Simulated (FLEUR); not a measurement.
**Anisotropy, exchange couplings and spiral energies of free-standing triangular V monolayer, spacing 2.841 A with FLEUR**

One state of free-standing triangular V monolayer, spacing 2.841 A is converged without symmetry. Force theorems then give its anisotropy, exchange couplings and spiral energies.

Method: LDA (VWN); all-electron FLAPW film, Dirac cores, scalar-relativistic bands, in FLEUR MaX-R8.1.

## (1) Set-up

The cell holds 1 atom: 1 V. Cell: a = 2.841 Å, b = 2.841 Å, c = 14.000 Å, α = 90.0°, β = 90.0°, γ = 120.0°. Model lattice. Vacuum lies along c.

## (2) The magnetic state

The force theorems are single passes in this state's potential, so it has to be converged first.

No symmetry is used, so that later steps may turn the spins freely; k and −k are joined. FLEUR takes the sheet as a true film: the images along c are dropped, heights are typed in bohr, and the vacuum on both sides is semi-infinite. inpgen writes inp.xml from crystal.txt; cutoffs, mixing, functional, smearing and local orbitals are then set in the file. The k list scf (kpts.xml, not shown) is a Γ-centred 12×12×1 mesh; where the ranks do not divide the number of points, some are split in two of half the weight.

inp.xml

```
<?xml version="1.0" encoding="UTF-8" standalone="no"?>
<fleurInput fleurInputVersion="0.39">
   <comment>
      V
   </comment>
   <calculationSetup>
      <cutoffs Kmax="3.6" Gmax="10.8" GmaxXC="10.8" numbands="0"/>
      <scfLoop itmax="120" minDistance="0.00002" maxIterBroyd="15" imix="Anderson" alpha="0.03" precondParam="0.0" spinf="2.0" sdNocoIR="T"/>
      <coreElectrons ctail="F" frcor="F" kcrel="0" coretail_lmax="0"/>
      <xcFunctional name="vwn" relativisticCorrections="F"/>
      <magnetism jspins="2" l_noco="F" l_ss="F">
         <qss>0.0 0.0 0.0</qss>
         <mtNocoParams l_mperp="F" l_mtNocoPot="F" l_relaxSQA="F" mag_mixing_scheme="0" mix_RelaxWeightOffD="1.0" l_constrained="F" mix_constr="1.0"/>
         <sourceFreeMag l_sourceFree="F" l_scaleMag="F" mag_scale="1.0"/>
      </magnetism>
      <soc l_soc="F" theta="0.0" phi="0.0" spav="F"/>
      <expertModes spex="0" secvar="F"/>
      <geometryOptimization l_f="F" forcealpha="1.0" forcemix="BFGS" epsdisp="0.00001" epsforce="0.00001"/>
      <ldaU l_linMix="F" mixParam="0.05" spinf="1.0"/>
   </calculationSetup>
   <cell>
      <bzIntegration valenceElectrons="13.0" mode="hist" fermiSmearingEnergy="0.00183747">
         <kPointListSelection listName="scf"/>
         <xi:include xmlns:xi="http://www.w3.org/2001/XInclude" href="kpts.xml"> </xi:include>
      </bzIntegration>
      <xi:include xmlns:xi="http://www.w3.org/2001/XInclude" href="sym.xml"> </xi:include>
      <filmLattice scale="1.0" dVac="5.9" dTilda="8.4">
         <bravaisMatrixFilm>
            <row-1>    5.3687117321687197     0.0000000435770844</row-1>
            <row-2>   -2.6843559038316394     4.6494407238512840</row-2>
         </bravaisMatrixFilm>
         <vacuumEnergyParameters vacuum="1" spinUp="-.25" spinDown="-.25"/>
         <vacuumEnergyParameters vacuum="2" spinUp="-.25" spinDown="-.25"/>
      </filmLattice>
   </cell>
   <atomSpecies>
      <species name="Vanadium (1.500" element="V" atomicNumber="23">
         <mtSphere radius="2.55" gridPoints="843" logIncrement="0.014"/>
         <atomicCutoffs lmax="10" lnonsphr="8"/>
         <electronConfig flipSpins="F">
            <coreConfig>(1s1/2) (2s1/2) (2p1/2) (2p3/2)</coreConfig>
            <valenceConfig>(3s1/2) (3p1/2) (3p3/2) (4s1/2) (3d3/2) (3d5/2)</valenceConfig>
            <stateOccupation state="(3d3/2)" spinUp="0.6" spinDown="0.6"/>
            <stateOccupation state="(3d5/2)" spinUp="1.65" spinDown="0.15"/>
         </electronConfig>
         <energyParameters s="4" p="4" d="3" f="4"/>
         <lo type="SCLO" l="0" n="3" eDeriv="0"/>
         <lo type="SCLO" l="1" n="3" eDeriv="0"/>
      </species>
   </atomSpecies>
   <atomGroups>
      <atomGroup species="Vanadium (1.500">
         <filmPos label="                   1">.0000000000 .0000000000 .0000000000</filmPos>
         <force calculate="T" relaxXYZ="TTT"/>
         <nocoParams  alpha="0.0" beta="0.0"/>
      </atomGroup>
   </atomGroups>
   <output dos="F" band="F" slice="F">
      <bandDOS minEnergy="-.5*Htr" maxEnergy="0.5*Htr" sigma="0.015" storeEVData="T"/>
      <plotting iplot="0" polar="F">
         <plot TwoD="T" vec1="  1.0  0.0  0.0" vec2="  0.0  1.0  0.0" vec3="  0.0  0.0  1.0" zero="  0.0  0.0 -0.5" file="plot"/>
      </plotting>
      <moessbauerParams electricFieldGradient="F" isomerShift="F" coreHyperfine="F" valenceHyperfine="F"/>
   </output>
</fleurInput>
```

crystal.txt

```
V
&input film=T cartesian=F /
2.84099990061  0.00000002306  0.00000000000
-1.42049997028  2.46037807454  0.00000000000
0.00000000000  0.00000000000  1.00000000000
1.8897261246
1.0 1.0 1.0

1
23 0.00000000000  0.00000000000  0.00000000000 : 1.500

&kpt div1=12 div2=12 div3=1 gamma=T /
```

Run with:

```console
$ OMP_NUM_THREADS=1 inpgen -f crystal.txt -nosym -noco > inpgen.log  # inp.xml is then edited as shown
$ OMP_NUM_THREADS=1 mpirun -n 2 fleur_MPI > fleur.log
```

Log:

```text
Welcome to FLEUR        (www.flapw.de)
      MaX-Release 8.1          (www.max-centre.eu)

 ========== k-point set info ==========
 Selected k-point list: scf
 k-point list type: mesh
 0 x 0 x 0
 Number of k points: 74

 ------------Calculation Setup---------------------------
 Number of MPI-tasks      :            2
 Number of PE/node        :            2
 Number of OMP-threads    :            1
 k-points in parallel     :            2
 pe's per k-point         :            1
 No of k-point loops      :           37
 Eigenvalue solver        :       lapack
 Number of basis functions:          177
 Approximate size of matrices (H+S) per k-point:         0.001 GB
 --------------------------------------------------------
 Complex matrix made real
 Complex matrix made real
 Iteration:     1   Distance:      12.17550719 me/bohr^3
 Complex matrix made real
 Iteration:     2   Distance:      11.36028100 me/bohr^3
 Iteration:     3   Distance:       5.08965931 me/bohr^3
 Iteration:     4   Distance:       5.10163555 me/bohr^3
 Iteration:     5   Distance:       3.08015520 me/bohr^3
 Iteration:     6   Distance:       2.43635235 me/bohr^3
 Iteration:     7   Distance:       0.98679910 me/bohr^3
 Iteration:     8   Distance:       1.34439225 me/bohr^3
 Iteration:     9   Distance:       1.64963039 me/bohr^3
 Iteration:    10   Distance:       1.17913483 me/bohr^3
[... 30 iterations left out ...]
 Iteration:    41   Distance:       0.00013436 me/bohr^3
 Iteration:    42   Distance:       0.00018320 me/bohr^3
 Iteration:    43   Distance:       0.00005535 me/bohr^3
 Iteration:    44   Distance:       0.00004953 me/bohr^3
 Iteration:    45   Distance:       0.00004502 me/bohr^3
 Iteration:    46   Distance:       0.00004525 me/bohr^3
 Iteration:    47   Distance:       0.00003586 me/bohr^3
 Iteration:    48   Distance:       0.00002719 me/bohr^3
 Iteration:    49   Distance:       0.00002379 me/bohr^3
 Iteration:    50   Distance:       0.00001836 me/bohr^3

 ********************************************************************
 Run finished successfully
 Stop message:
   all done
 ********************************************************************

--- out.xml (last complete iteration) ---
<iteration numberForCurrentRun="   50" overallNumber="   50">
         <energyParameters units="Htr">
            <atomicEP atomType="1" spin="1" branch="4s" branchLowest="-2.52" branchHighest="1.16" value="-0.2447890365"/>
            <atomicEP atomType="1" spin="1" branch="4p" branchLowest="-1.55" branchHighest="1.64" value="-0.1214114144"/>
            <atomicEP atomType="1" spin="1" branch="3d" branchLowest="-9.99" branchHighest="-0.03" value="-0.1801849988"/>
            <atomicEP atomType="1" spin="1" branch="4f" branchLowest="-9.99" branchHighest="2.33" value="0.1774758140"/>
            <loAtomicEP atomType="1" spin="1" branch="3s" branchLowest="-22.04" branchHighest="-2.52" value="-2.5256226496"/>
            <loAtomicEP atomType="1" spin="1" branch="3p" branchLowest="-18.43" branchHighest="-1.55" value="-1.5761129338"/>
            <vacuumEP vacuum="1" spin="1" vzIR="-0.2673405665" vzInf="-0.0000234857" value="-0.2500234857"/>
            <vacuumEP vacuum="2" spin="1" vzIR="-0.2673406906" vzInf="-0.0000236354" value="-0.2500236354"/>
            <atomicEP atomType="1" spin="2" branch="4s" branchLowest="-2.48" branchHighest="1.19" value="-0.2199565197"/>
            <atomicEP atomType="1" spin="2" branch="4p" branchLowest="-1.52" branchHighest="1.67" value="-0.0970913161"/>
            <atomicEP atomType="1" spin="2" branch="3d" branchLowest="-9.99" branchHighest="0.00" value="-0.1492044717"/>
            <atomicEP atomType="1" spin="2" branch="4f" branchLowest="-9.99" branchHighest="2.36" value="0.2012884399"/>
            <loAtomicEP atomType="1" spin="2" branch="3s" branchLowest="-22.03" branchHighest="-2.48" value="-2.4915569538"/>
            <loAtomicEP atomType="1" spin="2" branch="3p" branchLowest="-18.42" branchHighest="-1.52" value="-1.5425003855"/>
            <vacuumEP vacuum="1" spin="2" vzIR="-0.2462150291" vzInf="-0.0000234857" value="-0.2500234857"/>
            <vacuumEP vacuum="2" spin="2" vzIR="-0.2462151493" vzInf="-0.0000236354" value="-0.2500236354"/>
         </energyParameters>
         <bandgap value="0.0000000000" units="eV"/>
         <sumValenceSingleParticleEnergies value="-15.4286262270" units="Htr"/>
         <FermiEnergy value="-0.1726886359" units="Htr"/>
         <valenceDensity>
            <mtCharges spin="1">
               <mtCharge atomType="1" total="6.3422745" s="1.1940270" p="3.1123770" d="2.0273772" f="0.0067055"/>
            </mtCharges>
            <mtCharges spin="2">
               <mtCharge atomType="1" total="5.2851132" s="1.1769197" p="3.0569306" d="1.0473136" f="0.0029591"/>
            </mtCharges>
            <spinDependentCharge spin="1" total="7.1675117" interstitial="0.6728435" mtSpheres="6.3422745" vacuum1="0.0761968" vacuum2="0.0761969"/>
            <spinDependentCharge spin="2" total="5.8324884" interstitial="0.4731920" mtSpheres="5.2851132" vacuum1="0.0370916" vacuum2="0.0370917"/>
            <totalCharge value="13.0000001066"/>
         </valenceDensity>
         <coreStates atomType="     1" atomicNumber=" 23" spin="1" kinEnergy="    436.3654110100" eigValSum="   -273.8931616587" lostElectrons=" 0.000000">
            <state n="1" l="0" j="0.5" energy="-196.5682150169" weight="1.0000000000"/>
            <state n="2" l="0" j="0.5" energy="-22.0397859076" weight="1.0000000000"/>
            <state n="2" l="1" j="0.5" energy="-18.6018030261" weight="1.0000000000"/>
            <state n="2" l="1" j="1.5" energy="-18.3416788540" weight="2.0000000000"/>
         </coreStates>
         <coreStates atomType="     1" atomicNumber=" 23" spin="2" kinEnergy="    436.4970878680" eigValSum="   -273.8489115717" lostElectrons=" 0.000000">
            <state n="1" l="0" j="0.5" energy="-196.5679191862" weight="1.0000000000"/>
            <state n="2" l="0" j="0.5" energy="-22.0267325965" weight="1.0000000000"/>
            <state n="2" l="1" j="0.5" energy="-18.5916465178" weight="1.0000000000"/>
            <state n="2" l="1" j="1.5" energy="-18.3313066356" weight="2.0000000000"/>
         </coreStates>
         <allElectronCharges>
            <spinDependentCharge spin="1" total="12.1675117" interstitial="0.6728435" mtSpheres="11.3422745" vacuum1="0.0761968" vacuum2="0.0761969"/>
            <spinDependentCharge spin="2" total="10.8324884" interstitial="0.4731920" mtSpheres="10.2851132" vacuum1="0.0370916" vacuum2="0.0370917"/>
            <totalCharge value="23.0000001069"/>
         </allElectronCharges>
         <magneticMomentsInMTSpheres units="muBohr">
            <globalMagMoment atomType="1" vec="0.00000   0.00000   1.05716"/>
            <localMagMoment atomType="1" vec="0.00000   0.00000   1.05716"/>
         </magneticMomentsInMTSpheres>
         <moessbauerParams unitsHFF="kG" unitsIS="e/bohr^3" unitsEFG="Htr/bohr^2">
         </moessbauerParams>
         <totalEnergy value="     -947.3045865663" units="Htr">
            <sumOfEigenvalues value="     -563.1706994573">
               <coreElectrons value="-547.7420732304"/>
               <valenceElectrons value="-15.4286262270"/>
            </sumOfEigenvalues>
            <densityCoulombPotentialIntegral value="-1462.3417485657"/>
            <densityEffectivePotentialIntegral value="-1519.6970492678"/>
            <chargeDenXCDenIntegral value="-43.3454132346"/>
            <FockExchangeEnergyValence value="0.0000000000"/>
            <FockExchangeEnergyCore value="0.0000000000"/>
            <atomTypeDependentContributions atomType="1">
               <electronNucleiInteractionDifferentMTs value="1125.0555460393"/>
               <MadelungTerm value="-4.2591028202"/>
            </atomTypeDependentContributions>
            <tkbTimesEntropy value="0.0012487425"/>
            <freeEnergy value="-947.3058353089"/>
            <extrapolationTo0K value="-947.3052109376"/>
         </totalEnergy>
         <densityConvergence units="me/bohr^3">
            <chargeDensity spin="1" distance="0.0000102427"/>
            <chargeDensity spin="2" distance="0.0000124583"/>
            <overallChargeDensity distance="0.0000135303"/>
            <spinDensity distance="0.0000183624"/>
         </densityConvergence>
      </iteration>
```

Elapsed: 3.3 min, on 2 MPI ranks of Arm Neoverse N1, shared host; peak memory 0.38 GiB; 6.5 min of CPU time.

This step gave:

| Quantity | Value |
| --- | --- |
| free energy | -25777.5050 eV |
| program's band gap on this mesh (in a metal only a level spacing) | 0 eV |
| magnetization | 1.335 μB |
| final state | ferromagnetic |
| largest moment | 1.057 μB |

After 50 cycles the largest moment stands at 1.06 μB.

## (3) Energy against the direction of the moments, rung 1

Anisotropy is a small difference, so it is taken from sums over occupied states at a frozen potential, where most errors cancel.

One pass with spin–orbit coupling for each direction, from the saved density. Inversion lets half of the mesh serve, which the program's warning doesn't know. The k list mae (kpts.xml, not shown) is a Γ-centred 11×11×1 mesh.

Changes to inp.xml since step 2:

```diff
@@ -6,4 +6,4 @@
    <calculationSetup>
-      <cutoffs Kmax="3.6" Gmax="10.8" GmaxXC="10.8" numbands="0"/>
-      <scfLoop itmax="120" minDistance="0.00002" maxIterBroyd="15" imix="Anderson" alpha="0.03" precondParam="0.0" spinf="2.0" sdNocoIR="T"/>
+      <cutoffs Kmax="3.6" Gmax="10.8" GmaxXC="10.8" numbands="37"/>
+      <scfLoop itmax="1" minDistance="0.00002" maxIterBroyd="15" imix="Anderson" alpha="0.03" precondParam="0.0" spinf="2.0" sdNocoIR="T"/>
       <coreElectrons ctail="F" frcor="F" kcrel="0" coretail_lmax="0"/>
@@ -15,3 +15,3 @@
       </magnetism>
-      <soc l_soc="F" theta="0.0" phi="0.0" spav="F"/>
+      <soc l_soc="T" theta="0.0" phi="0.0" spav="F"/>
       <expertModes spex="0" secvar="F"/>
@@ -22,3 +22,3 @@
       <bzIntegration valenceElectrons="13.0" mode="hist" fermiSmearingEnergy="0.00183747">
-         <kPointListSelection listName="scf"/>
+         <kPointListSelection listName="mae"/>
          <xi:include xmlns:xi="http://www.w3.org/2001/XInclude" href="kpts.xml"> </xi:include>
@@ -64,2 +64,5 @@
    </output>
+   <forceTheorem>
+      <MAE theta="0.0 1.5707963 1.5707963" phi="0.0 0.0 1.5707963"/>
+   </forceTheorem>
 </fleurInput>
```

Run with:

```console
$ OMP_NUM_THREADS=1 mpirun -n 2 fleur_MPI -warn_only > fleur.log
```

Log:

```text
[banner, memory and clock lines left out]
Welcome to FLEUR        (www.flapw.de)
      MaX-Release 8.1          (www.max-centre.eu)
************FLEUR-Warning*****************
Error message: k-point set is not compatible to missing time-reversal symmetry in calculation.
Error occurred in subroutine: gen_bz
Error from PE:0/2
*****************************************

 ========== k-point set info ==========
 Selected k-point list: mae
 k-point list type: mesh
 0 x 0 x 0
 Number of k points: 62

 [... set-up left out ...]
 ********************************************************************
 Run finished successfully
 Stop message:
   Forcetheorem MAE
 ********************************************************************

--- out.xml (force theorem) ---
<Forcetheorem_MAE Angles="3" units="Htr">
            <Angle theta="0.0000000" phi="0.0000000" ev-sum="-15.429330415"/>
            <Angle theta="1.5707963" phi="0.0000000" ev-sum="-15.429322330"/>
            <Angle theta="1.5707963" phi="1.5707963" ev-sum="-15.429322330"/>
         </Forcetheorem_MAE>
```

It took 8.4 s on 2 MPI ranks; peak memory 0.19 GiB.

Anisotropy energies, by row:

```csv
axis,x,y,z,band energy less the first axis' (meV a cell)
z,0,0,1,0
x,1,0,0,0.22
y,0,1,0,0.22
```

Shape anisotropy is not in these numbers.

## (4) Energy against the direction of the moments, rung 2

A second rung shows how far the first can be trusted.

The k list mae (kpts.xml, not shown) is a Γ-centred 26×26×1 mesh.

inp.xml is that of step 3.

Log:

```text
[banner, memory and clock lines left out]
Welcome to FLEUR        (www.flapw.de)
      MaX-Release 8.1          (www.max-centre.eu)
************FLEUR-Warning*****************
Error message: k-point set is not compatible to missing time-reversal symmetry in calculation.
Error occurred in subroutine: gen_bz
Error from PE:0/2
Other PEs with error messages:
     1-k-point set is not compatible to missing time-reversal symmetry in calculation.
*****************************************

 ========== k-point set info ==========
 Selected k-point list: mae
 k-point list type: mesh
[...]
Error occurred in subroutine: gen_bz
Error from PE:1/2
*****************************************
 [... set-up left out ...]
 ********************************************************************
 Run finished successfully
 Stop message:
   Forcetheorem MAE
 ********************************************************************

--- out.xml (force theorem) ---
<Forcetheorem_MAE Angles="3" units="Htr">
            <Angle theta="0.0000000" phi="0.0000000" ev-sum="-15.429401086"/>
            <Angle theta="1.5707963" phi="0.0000000" ev-sum="-15.429391651"/>
            <Angle theta="1.5707963" phi="1.5707963" ev-sum="-15.429391654"/>
         </Forcetheorem_MAE>
```

The job ended after 37 s (2 MPI ranks; peak memory 0.3 GiB).

Anisotropy energies, by row:

```csv
axis,x,y,z,band energy less the first axis' (meV a cell)
z,0,0,1,0
x,1,0,0,0.2567
y,0,1,0,0.2567
```

## (5) Cone spirals

A narrow cone is a small rotation, for which the force theorem holds; spirals of any q fit in this cell.

All spins tilt by 20° and precess with wavevector q. The points are the irreducible ones of a 6×6×1 mesh. The k list spirals (kpts.xml, not shown) is a Γ-centred 24×24×1 mesh.

Changes to inp.xml since step 4:

```diff
@@ -6,3 +6,3 @@
    <calculationSetup>
-      <cutoffs Kmax="3.6" Gmax="10.8" GmaxXC="10.8" numbands="37"/>
+      <cutoffs Kmax="3.6" Gmax="10.8" GmaxXC="10.8" numbands="0"/>
       <scfLoop itmax="1" minDistance="0.00002" maxIterBroyd="15" imix="Anderson" alpha="0.03" precondParam="0.0" spinf="2.0" sdNocoIR="T"/>
@@ -10,3 +10,3 @@
       <xcFunctional name="vwn" relativisticCorrections="F"/>
-      <magnetism jspins="2" l_noco="F" l_ss="F">
+      <magnetism jspins="2" l_noco="T" l_ss="T">
          <qss>0.0 0.0 0.0</qss>
@@ -15,3 +15,3 @@
       </magnetism>
-      <soc l_soc="T" theta="0.0" phi="0.0" spav="F"/>
+      <soc l_soc="F" theta="0.0" phi="0.0" spav="F"/>
       <expertModes spex="0" secvar="F"/>
@@ -22,3 +22,3 @@
       <bzIntegration valenceElectrons="13.0" mode="hist" fermiSmearingEnergy="0.00183747">
-         <kPointListSelection listName="mae"/>
+         <kPointListSelection listName="spirals"/>
          <xi:include xmlns:xi="http://www.w3.org/2001/XInclude" href="kpts.xml"> </xi:include>
@@ -54,3 +54,3 @@
          <force calculate="T" relaxXYZ="TTT"/>
-         <nocoParams  alpha="0.0" beta="0.0"/>
+         <nocoParams  alpha="0.0" beta="0.3490659"/>
       </atomGroup>
@@ -65,3 +65,11 @@
    <forceTheorem>
-      <MAE theta="0.0 1.5707963 1.5707963" phi="0.0 0.0 1.5707963"/>
+      <spinSpiralDispersion>
+         <q>0.00000000 0.00000000 0.00000000</q>
+         <q>0.00000000 0.16666667 0.00000000</q>
+         <q>0.00000000 0.33333333 0.00000000</q>
+         <q>0.00000000 0.50000000 0.00000000</q>
+         <q>0.16666667 0.16666667 0.00000000</q>
+         <q>0.16666667 0.33333333 0.00000000</q>
+         <q>0.33333333 0.33333333 0.00000000</q>
+      </spinSpiralDispersion>
    </forceTheorem>
```

Log:

```text
[banner, memory and clock lines left out]
Welcome to FLEUR        (www.flapw.de)
      MaX-Release 8.1          (www.max-centre.eu)
 qss = 0 ; not a spin-spiral!

 ========== k-point set info ==========
 Selected k-point list: spirals
 k-point list type: mesh
 0 x 0 x 0
 Number of k points: 576

 [... set-up left out ...]
 ********************************************************************
 Run finished successfully
 Stop message:
   Forcetheorem:SpinSpiralDispersion
 ********************************************************************

--- out.xml (force theorem) ---
<Forcetheorem_SSDISP qvectors="7" units="Htr">
            <Entry q="1" ev-sum="-15.4283926"/>
            <Entry q="2" ev-sum="-15.4284410"/>
            <Entry q="3" ev-sum="-15.4286030"/>
            <Entry q="4" ev-sum="-15.4287149"/>
            <Entry q="5" ev-sum="-15.4285377"/>
            <Entry q="6" ev-sum="-15.4287512"/>
            <Entry q="7" ev-sum="-15.4287996"/>
         </Forcetheorem_SSDISP>
```

Run time: 5.3 min. Hardware: 2 MPI ranks; peak memory 0.35 GiB.

Spiral energies, by row:

```csv
q1,q2,q3,band energy less that at q = 0 (meV a cell)
0,0,0,0
0,0.1667,0,-1.317
0,0.3333,0,-5.725
0,0.5,0,-8.77
0.1667,0.1667,0,-3.948
0.1667,0.3333,0,-9.758
0.3333,0.3333,0,-11.07
```

[end of part 1 of 2]

[Logs and program files are shortened in this print: banners, set-up blocks, solver, clock and traceback lines can be left out without a mark of their own.]

[Logs are printed without paths, hosts, clocks, repeated set-up lines and the standing remarks that a program may print on its own settings, such as how far it seeks lower states.]

[Hosts, paths, dates, database ids (printed as entryN), source tags and the programs' standing remarks are cut or masked in the printed files.]

[Where a cell is said to come from a database of computed structures, the database is the Materials Project.]
